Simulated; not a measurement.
System: Hg2HO (wurtzite prototype, strained and with displaced atoms), 4 atoms in the cell.

All numbers below come from PBE, all-electron LAPW, point nucleus in a development build.

k-mesh 2×2×1 shifted by (0.5, 0.5, 0) steps; Fermi–Dirac smearing of 0.15 eV; no spin polarisation; no spin–orbit coupling.

```xyz
4
Lattice="3.7103 0.0339 -0.1118 -1.8258 3.2225 0.1233 -0.1826 0.1270 5.9397" Properties=species:S:1:pos:R:3 pbc="T T T"
O     0.7537    4.7803    1.7598
H     2.5162    3.6887    5.3013
Hg    0.7613    4.7475    3.9426
Hg    2.5873    3.7532    6.7976
```

Forces on the other atoms:

| atom | Fx (eV/Å) | Fy (eV/Å) | Fz (eV/Å) |
| --- | --- | --- | --- |
| O1 | 0.512 | -0.463 | 0.060 |
| Hg4 | -0.015 | 0.439 | 1.732 |

What forces (eV/Å) act on H2 and Hg3, and what is the pressure?

H2: (-0.072, -0.255, -3.066); Hg3: (-0.426, 0.279, 1.273). The pressure is 6.38 GPa.

The k-mesh is coarse, so these values belong to this mesh and can lie far from the converged ones. The elements were drawn onto a prototype; most such cells aren't known phases.
